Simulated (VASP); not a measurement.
# TiO (P4/mmm) in VASP: notebook, part 2 of 2

VASP 6.6.1.

### Step 5. Relaxation of cell and atoms, RPBE

Contents of INCAR:

```
PREC     = Accurate       # precision mode
ENCUT    = 600            # plane-wave cutoff, eV
EDIFF    = 1E-6           # SCF threshold, eV
ISMEAR   = -1             # smearing method
SIGMA    = 0.05           # smearing width, eV
LREAL    = F              # projectors in reciprocal space
LASPH    = T              # aspherical terms in the spheres
NELM     = 60             # most SCF steps
ALGO     = Normal         # electronic algorithm
ISIF     = 3              # what is computed and relaxed
LWAVE    = F              # write WAVECAR
LCHARG   = F              # write CHGCAR
GGA      = RP             # functional
IBRION   = 2              # ionic algorithm
NSW      = 40             # ionic steps
EDIFFG   = -0.01          # ionic threshold
```

Contents of KPOINTS:

```
regular mesh
0
Gamma
  9 9 7
```

Contents of POSCAR:

```
TiO
1.0
    3.0093900000      0.0000000000      0.0000000000
    0.0000000000      3.0093900000      0.0000000000
    0.0000000000      0.0000000000      3.6804200000
Ti O
1 1
Direct
    0.0000000000      0.0000000000      0.0000000000
    0.0000000000      0.0000000000      0.5000000000
```

Potentials or basis: VASP PAW PBE potentials, release 64 (Ti_sv, O).

Started as:

```console
> cat potpaw_PBE.64/Ti_sv/POTCAR potpaw_PBE.64/O/POTCAR > POTCAR
> mpirun -np 1 vasp_std > vasp.out
```

OUTCAR:

```text
PREC = Accurate
   ENCUT = 600
   EDIFF = 1E-6
   ISMEAR = -1
   LREAL = F
   LASPH = T
   NELM = 60
   ISIF = 3
   GGA = RP
   IBRION = 2
   NSW = 40
   EDIFFG = -0.01

 ion  position               nearest neighbor table
   1  0.000  0.000  0.000-   2 1.84   2 1.84
   2  0.000  0.000  0.500-   1 1.84   1 1.84

  LATTYP: Found a simple tetragonal cell.
 ALAT       =     3.0093900000
 C/A-ratio  =     1.2229787432

  Lattice vectors:

 A1 = (   3.0093900000,   0.0000000000,   0.0000000000)
 A2 = (   0.0000000000,   3.0093900000,   0.0000000000)
 A3 = (   0.0000000000,   0.0000000000,   3.6804200000)

Analysis of symmetry for initial positions (statically):
=====================================================================
 Subroutine PRICEL returns:
 Original cell was already a primitive cell.

 Routine SETGRP: Setting up the symmetry group for a
 simple tetragonal supercell.

 Subroutine GETGRP returns: Found 16 space group operations
 (whereof 16 operations were pure point group operations)
 out of a pool of 16 trial point group operations.

The static configuration has the point symmetry D_4h.

Analysis of symmetry for dynamics (positions and initial velocities):
=====================================================================
 Subroutine PRICEL returns:
 Original cell was already a primitive cell.

 Routine SETGRP: Setting up the symmetry group for a
 simple tetragonal supercell.

 Subroutine GETGRP returns: Found 16 space group operations
 (whereof 16 operations were pure point group operations)
 out of a pool of 16 trial point group operations.

The dynamic configuration has the point symmetry D_4h.

 Subroutine INISYM returns: Found 16 space group operations
 (whereof 16 operations are pure point group operations),
 and found     1 'primitive' translations

----------------------------------------------------------------------------------------

                                     Primitive cell

  volume of cell :      33.3315

  direct lattice vectors                    reciprocal lattice vectors
     3.009390000  0.000000000  0.000000000     0.332293255  0.000000000  0.000000000
     0.000000000  3.009390000  0.000000000     0.000000000  0.332293255  0.000000000
     0.000000000  0.000000000  3.680420000     0.000000000  0.000000000  0.271708120

  length of vectors
     3.009390000  3.009390000  3.680420000     0.332293255  0.332293255  0.271708120

  position of ions in fractional coordinates (direct lattice)
     0.000000000  0.000000000  0.000000000
     0.000000000  0.000000000  0.500000000

  ion indices of the primitive-cell ions
   primitive index   ion index
                 1           1
                 2           2

----------------------------------------------------------------------------------------

 KPOINTS: regular mesh

Automatic generation of k-mesh.
 Grid dimensions read from file:
 generate k-points for:    9    9    7

 Generating k-lattice:

  Cartesian coordinates                     Fractional coordinates (reciprocal lattice)
     0.036921473  0.000000000  0.000000000     0.111111111  0.000000000  0.000000000
     0.000000000  0.036921473  0.000000000     0.000000000  0.111111111  0.000000000
     0.000000000  0.000000000  0.038815446     0.000000000  0.000000000  0.142857143

  Length of vectors
[... 50 lines left out ...]
   LNONCOLLINEAR =      F non collinear calculations
   LSORBIT =      F    spin-orbit coupling
   LASPH  =      T    aspherical Exc in radial PAW
   ENCUT  =  600.0 eV  44.10 Ry    6.64 a.u.   6.01  6.01  7.35*2*pi/ulx,y,z
   NELM   =     60;   NELMIN=  2; NELMDL= -5     # of ELM steps
   EDIFF  = 0.1E-05   stopping-criterion for ELM
   LREAL  =      F    real-space projection
   EDIFFG = -.1E-01   stopping-criterion for IOM
   NSW    =     40    number of steps for IOM
   IBRION =      2    ionic relax: 0-MD 1-quasi-New 2-CG
   NFREE  =      1    steps in history (QN), initial steepest desc. (CG)
   ISIF   =      3    stress and relaxation
   ISYM   =      2    0-nonsym 1-usesym 2-fastsym
   POTIM  = 0.5000    time-step for ionic-motion
   TEBEG  =    0.0;   TEEND  =   0.0 temperature during run
   PSTRESS=    0.0 pullay stress
   NELECT =      18.0000    total number of electrons
   NUPDOWN=      -1.0000    fix difference up-down
   EMIN   =  10.00;   EMAX   =-10.00  energy-range for DOS
   EFERMI =   0.00;   METHOD = LEGACY
   ISMEAR =    -1;   SIGMA  =   0.05  broadening in eV -4-tet -1-fermi 0-gaus
   EFERMI_NEDOS =   21; number of points for ismear=-14 and -15
   IALGO  =     38    algorithm
   IMIX   =      4    mixing-type and parameters
     AMIX     =   0.40;   BMIX     =  1.00
     AMIX_MAG =   1.60;   BMIX_MAG =  1.00
  volume/ion in A,a.u.               =      16.67       112.47
  Fermi-wavevector in a.u.,A,eV,Ry     =   1.333156  2.519299 24.181692  1.777304
  Thomas-Fermi vector in A             =   2.462036
   LORBIT       =      0    0 simple, 1 ext, 2 COOP (PROOUT), +10 PAW based schemes
   GGA     = RP    functional components
   LHFCALC =     F    Hartree Fock is set to
   AEXX    =    0.0000 exact exchange contribution
   IVDW    =     0    specifies the selected vdW correction
   LEPSILON=     F    determine dielectric tensor
   LRPA    =     F    only Hartree local field effects (RPA)
 conjugate gradient relaxation of ions
 non-spin polarized calculation
  energy-cutoff  :      600.00
  volume of cell :       33.33
 maximum number of plane-waves:      1128
   NGX = 13   NGY = 13   NGZ = 15

--------------------------------------- Ionic step        1  -------------------------------------------

 number of electron      17.9999994 magnetization

 Free energy of the ion-electron system (eV)
  ---------------------------------------------------
  ext. energy  EPLUGINS =         0.00000000
  ---------------------------------------------------
  free energy    TOTEN  =       -15.05227054 eV

  energy without entropy =      -15.03862415  energy(sigma->0) =      -15.04544735

------------------------ aborting loop because EDIFF is reached ----------------------------------------

  FORCE on cell =-STRESS in cart. coord.  units (eV):
  Direction    XX          YY          ZZ          XY          YZ          ZX
  --------------------------------------------------------------------------------------
  -------------------------------------------------------------------------------------
  Total        0.3828830      0.3828830      1.1118469      0.0000000      0.0000000     -0.0000000
  in kB       18.4044300     18.4044300     53.4442826      0.0000000      0.0000000     -0.0000000
  external PRESSURE =      30.0843809 kB  Pullay stress =       0.0000000 kB
[... 275 lines left out ...]
--------------------------------------- Ionic step        9  -------------------------------------------

 number of electron      18.0000008 magnetization

 Free energy of the ion-electron system (eV)
  ---------------------------------------------------
  ext. energy  EPLUGINS =         0.00000000
  ---------------------------------------------------
  free energy    TOTEN  =       -15.06270621 eV

  energy without entropy =      -15.04889617  energy(sigma->0) =      -15.05580119

 E-fermi :   3.6226     XC(G=0):  -9.3617

 val. band max:        3.5380404014   @ k =   0.2222   0.2222   0.0000
 cond. band min:       3.6248337408   @ k =   0.3333   0.2222   0.1429
 fundamental gap:      0.0867933394
 Fermi energy:         3.6226402507

 k-point     1 :       0.0000    0.0000    0.0000
  band No.  band energies     occupation
      1     -53.7768      2.00000
      2     -29.9637      2.00000
      3     -29.8611      2.00000
      4     -29.8611      2.00000
      5     -14.7146      2.00000
      6       0.8949      2.00000
      7       1.0105      2.00000
      8       1.7324      2.00000
      9       1.7324      2.00000
     10       3.1015      1.99994
     11       5.5016      0.00000
     12       5.5016      0.00000
     13       5.8219      0.00000
[... 354 lines left out ...]
  band No.  band energies     occupation
      1     -53.7545      2.00000
      2     -30.0492      2.00000
      3     -29.9686      2.00000
      4     -29.8669      2.00000
      5     -14.2788      2.00000
      6      -0.4575      2.00000
      7       0.3977      2.00000
      8       1.3835      2.00000
      9       3.3869      1.98224
     10       4.3296      0.00000
     11       4.8386      0.00000
     12       5.8839      0.00000
     13       6.6433      0.00000

 [... further k-points ...]

------------------------ aborting loop because EDIFF is reached ----------------------------------------

  FORCE on cell =-STRESS in cart. coord.  units (eV):
  Direction    XX          YY          ZZ          XY          YZ          ZX
  --------------------------------------------------------------------------------------
  -------------------------------------------------------------------------------------
  Total       -0.0052665     -0.0052665      0.0056545      0.0000000     -0.0000000      0.0000000
  in kB       -0.2421317     -0.2421317      0.2599730      0.0000000     -0.0000000      0.0000000
  external PRESSURE =      -0.0747635 kB  Pullay stress =       0.0000000 kB
[... 17 lines left out ...]
  FREE ENERGIE OF THE ION-ELECTRON SYSTEM (eV)
  ---------------------------------------------------
  free  energy   TOTEN  =       -15.0627062104 eV

  energy  without entropy=      -15.0488961689  energy(sigma->0) =      -15.05580119

 reached required accuracy - stopping structural energy minimisation
```

Run time: 52 s. Hardware: 1 thread of Intel Xeon 6975P-C (Granite Rapids), shared host; peak memory 0.17 GiB.

What came out:

```
Free energy                            : -15.0627 eV
Relaxed volume                         : 17.42 Å³/atom
Relaxed cell                           : a = 3.067 Å, b = 3.067 Å, c = 3.703 Å, α = 90.00°, β = 90.00°, γ = 90.00°
Space group after relaxing (to 0.05 Å) : P4/mmm (No. 123)
Energy gained by relaxing              : 5.2 meV/atom
Ionic steps                            : 9
Pressure after relaxing                : 0.0 GPa
Band gap on the k mesh                 : none (metal or under the smearing width)
```

Step by step:
```csv
step,energy change (eV),largest force (eV/Å),pressure (GPa),volume (Å³)
1,0.0000,0.0000,3.01,33.33
2,0.0276,0.0000,-4.64,34.86
3,-0.0049,0.0000,0.67,33.75
4,-0.0093,0.0000,0.25,34.33
5,-0.0104,0.0000,-0.04,34.83
6,-0.0104,0.0000,-0.13,34.89
7,-0.0104,0.0000,-0.11,34.87
8,-0.0103,0.0000,0.29,34.79
9,-0.0104,0.0000,-0.01,34.85
```

Final structure:
```cif
data_structure
_symmetry_space_group_name_H-M 'P 1'
_symmetry_Int_Tables_number 1
_cell_length_a 3.0675
_cell_length_b 3.0675
_cell_length_c 3.7035
_cell_angle_alpha 90.000
_cell_angle_beta 90.000
_cell_angle_gamma 90.000
_cell_volume 34.85
loop_
_atom_site_label
_atom_site_type_symbol
_atom_site_fract_x
_atom_site_fract_y
_atom_site_fract_z
_atom_site_occupancy
Ti1 Ti 0.00000 0.00000 0.00000 1
O1 O 0.00000 0.00000 0.50000 1
```

Levels at points of the mesh, in eV from the Fermi level:
```csv
k point,band 7,band 8,band 9,band 10,band 11,band 12
"(0.00, 0.00, 0.00)",-2.61,-1.89,-1.89,-0.52,1.88,1.88
```

Caveat: the PAW data sets were made with another functional, which shifts forces and pressure a little; semilocal functionals often make such compounds metallic where correlation or magnetic order opens a gap, which also shifts bond lengths.

### Step 6. Relaxation of cell and atoms, revPBE

Changes to INCAR since step 5:

```diff
@@ -12,3 +12,3 @@
 LCHARG   = F              # write CHGCAR
-GGA      = RP             # functional
+GGA      = RE             # functional
 IBRION   = 2              # ionic algorithm
```

KPOINTS is that of step 5.

POSCAR is that of step 5.

Potentials or basis: VASP PAW PBE potentials, release 64 (Ti_sv, O).

Started as:

```console
> cat potpaw_PBE.64/Ti_sv/POTCAR potpaw_PBE.64/O/POTCAR > POTCAR
> mpirun -np 1 vasp_std > vasp.out
```

Wall time 60 s (1 thread of Intel Xeon 6975P-C (Granite Rapids), shared host); peak memory 0.17 GiB.

The run converged. Its results:

```yaml
Free_energy: -15.1613 eV
Relaxed_volume: 17.22 Å³/atom
Relaxed_cell: a = 3.052 Å, b = 3.052 Å, c = 3.698 Å, α = 90.00°, β = 90.00°, γ = 90.00°
Space_group_after_relaxing_to_0.05_Å: P4/mmm (No. 123)
Energy_gained_by_relaxing: 2.9 meV/atom
Ionic_steps: 11
Pressure_after_relaxing: 0.0 GPa
Band_gap_on_the_k_mesh: none (metal or under the smearing width)
```

Step by step:
```tsv
step	energy change (eV)	largest force (eV/Å)	pressure (GPa)	volume (Å³)
1	0.0000	0.0000	2.27	33.33
2	0.0174	0.0000	-3.79	34.48
3	-0.0028	0.0000	0.51	33.64
4	-0.0051	0.0000	0.25	34.06
5	-0.0058	0.0000	-0.06	34.50
6	-0.0058	0.0000	-0.09	34.48
7	-0.0057	0.0000	0.02	34.27
8	-0.0058	0.0000	-0.02	34.43
9	-0.0058	0.0000	-0.10	34.45
10	-0.0057	0.0000	0.19	34.40
11	-0.0058	0.0000	-0.01	34.44
```

Final structure:
```
Ti O
1.0
     3.05179    0.00000    0.00000
     0.00000    3.05179    0.00000
     0.00000    0.00000    3.69800
Ti O
1 1
Direct
  0.00000 0.00000 0.00000
  0.00000 0.00000 0.50000
```

Levels at points of the mesh, in eV from the Fermi level:
| k point | band 5 | band 6 | band 7 | band 8 | band 9 | band 10 | band 11 | band 12 | band 13 |
| --- | --- | --- | --- | --- | --- | --- | --- | --- | --- |
| (0.00, 0.00, 0.00) | -18.32 | -2.72 | -2.63 | -1.87 | -1.87 | -0.53 | 1.91 | 1.91 | 2.25 |

Caveat: the PAW data sets were made with another functional, which shifts forces and pressure a little; semilocal functionals often make such compounds metallic where correlation or magnetic order opens a gap, which also shifts bond lengths.

### Step 7. Overview

```csv
level,potentials or basis,gap on the mesh (eV),pressure (GPa),relaxed volume (Å³/atom)
LDA,"VASP PAW LDA potentials, release 64 (Ti_sv, O)",none,0.0,15.17
PBE,"VASP PAW PBE potentials, release 64 (Ti_sv, O)",none,0.0,16.68
PBEsol,"VASP PAW PBE potentials, release 64 (Ti_sv, O)",none,0.0,15.85
RPBE,"VASP PAW PBE potentials, release 64 (Ti_sv, O)",none,0.0,17.42
revPBE,"VASP PAW PBE potentials, release 64 (Ti_sv, O)",none,0.0,17.22
```

Alike in all rows: task relaxation of cell and atoms; no spin polarisation; cell relaxed; k mesh 9 × 9 × 7; cutoff (eV) 600; smearing fermi-dirac 0.05 eV.

Caveats: semilocal functionals often make such compounds metallic where correlation or magnetic order opens a gap, which also shifts bond lengths; the PAW data sets were made with another functional, which shifts forces and pressure a little (some runs).

Total energies depend on the potentials used, so only differences within one code and one set of settings carry meaning.
